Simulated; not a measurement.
Theory: DFT PBE, scalar-relativistic, plane waves, PAW. All cells share a 420 eV cutoff and Γ-centred k meshes spaced at most about 0.3 Å⁻¹ (about 0.25 or finer for metals, 2π included). No spin polarisation in the final relaxations.

These are static total energies at zero pressure.

Two forms of HfBiO were relaxed alike.

A.

```yaml
crystal:
  lattice:
    - [3.57059, 0.00000, 0.00000]
    - [0.00000, 3.57059, 0.00000]
    - [0.00000, 0.00000, 10.25300]
  atoms:
    - { symbol: Hf, position: [0.00000, 0.50000, 0.88259] }
    - { symbol: Hf, position: [0.50000, 0.00000, 0.11741] }
    - { symbol: Bi, position: [0.00000, 0.50000, 0.31996] }
    - { symbol: Bi, position: [0.50000, 0.00000, 0.68004] }
    - { symbol: O, position: [0.00000, 0.00000, 0.00000] }
    - { symbol: O, position: [0.50000, 0.50000, 0.00000] }
```

B.

```yaml
crystal:
  lattice:
    - [3.12752, 0.00000, 0.00000]
    - [0.00000, 3.12752, 0.00000]
    - [0.00000, 0.00000, 6.09674]
  atoms:
    - { symbol: Hf, position: [0.50000, 0.50000, 0.00000] }
    - { symbol: Bi, position: [0.50000, 0.50000, 0.50000] }
    - { symbol: O, position: [0.00000, 0.00000, 0.00000] }
```

Question: Which form is favoured at zero pressure, and by what margin per atom?

Answer: A is lower, by 261 meV/atom. A has space group P4/nmm (No. 129), 21.8 Å³/atom and no gap on its mesh; B has space group P4/mmm (No. 123), 19.9 Å³/atom and no gap. Counting O atoms around Bi and Hf (those within 1.25 times the shortest such distance or 1.15 times the sum of covalent radii, 1.27 where that leaves under three; the shortest distance is added where it exceeds 1.18 times the sum of covalent radii), A has Hf 4, Bi 4 from 3.7 Å and B has Hf 4, Bi 8 from 3.8 Å. Both come from invented guesses.

No dispersion correction is applied, so the spacing and binding between layers, chains or molecules are poorly described (P4/nmm), and this can change margins and order among such cells. Spin–orbit coupling, which can matter for Bi and Hf, is left out. In P4/mmm an odd number of electrons in the primitive cell allows no gap without spin; a larger cell or a magnetic state could open one. Cells relaxed within their symmetry can be saddle points.

Time and hardware: of two of the runs behind this (PBE cell relaxation; inputs of 3 to 6 atoms), the shorter needed 4.2 min of wall time and the longer 4.4 min, on one thread of Intel Xeon at 2.5 GHz (Skylake/Cascade Lake). Launch command: `dft run input.yaml --threads 1 --pin off --max-ram 2560MiB --backend cpu --events-out ev --progress --plain --runs-dir out`. The hosts were shared with other jobs. The program was a development build.
